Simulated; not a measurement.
The calculation used DFT PBE, scalar-relativistic, plane waves, PAW. All cells share a 420 eV cutoff and Γ-centred k meshes spaced at most about 0.3 Å⁻¹ (about 0.25 or finer for metals, 2π included). No spin polarisation.

Each guess is relaxed in cell and atoms at zero pressure, on a coarse mesh first where it starts far from rest and then on a converged one. The steps can't lower the symmetry of the start, but it can rise. Energies are static (0 K, no zero-point motion).

Two unrelaxed guesses for Ca2AlO2:

A.

Space group P6/mmm (No. 191). a = 3.248 Å, b = 3.248 Å, c = 6.532 Å, α = 90.00°, β = 90.00°, γ = 120.00°
```csv
atom,site,symmetry,x,y,z
Ca,2c,-6m2,0.3333,0.6667,0.0000
Al,1b,6/mmm,0.0000,0.0000,0.5000
O,2e,6mm,0.0000,0.0000,0.2737
```

B.

Space group Cmmm (No. 65). a = 6.028 Å, b = 7.382 Å, c = 4.467 Å, α = 90.00°, β = 90.00°, γ = 90.00°
```tsv
atom	site	symmetry	x	y	z
Ca	4f	..2/m	0.2500	0.2500	0.5000
Al	2a	mmm	0.0000	0.0000	0.0000
O	4e	..2/m	0.2500	0.2500	0.0000
```

**Question.** Which guess leads to the lower structure, and by how much?

**Answer.** B ends lower, by 0.60 eV/atom. A: P6/mmm at 11.9 Å³/atom → P6/mmm at 19.2 Å³/atom; B: Cmmm at 19.9 Å³/atom → P4/mmm at 18.0 Å³/atom. Counting O atoms around Al and Ca (those within 1.25 times the shortest such distance or 1.15 times the sum of covalent radii; the shortest distance is added where it is long for a bond), the end of A has Ca 6, Al 2 and the end of B has Ca 2, Al 4 from 2.3 Å. End of A. Conventional cell: a = 4.378 Å, c = 5.794 Å. Ca has 3 Ca at 2.53 Å and 6 O at 2.78 Å; Al is surrounded by 2 O at 1.74 Å; around O lie 1 Al at 1.74 Å, 1 O at 2.32 Å and 6 Ca at 2.78 Å. End of B. Conventional cell: a = 4.504 Å, c = 4.431 Å. Ca is surrounded by 2 O at 2.22 Å and 4 Al at 3.16 Å; Al has 4 O at 2.25 Å and 8 Ca at 3.16 Å; O is surrounded by 2 Ca at 2.22 Å and 2 Al at 2.25 Å.

Ends held by symmetry can be saddle points. Neither end is the lowest form computed: that has space group P-3m1 (No. 164) and lies 0.51 eV/atom below the better end. In P4/mmm, P6/mmm an odd number of electrons in the primitive cell allows no gap without spin; a larger cell or a magnetic state could open one. A magnetic state wasn't ruled out in cells without spin, among them P4/mmm, P6/mmm. Some structure types and database cells were kept out of the candidates from the start, so a known form may be missing.
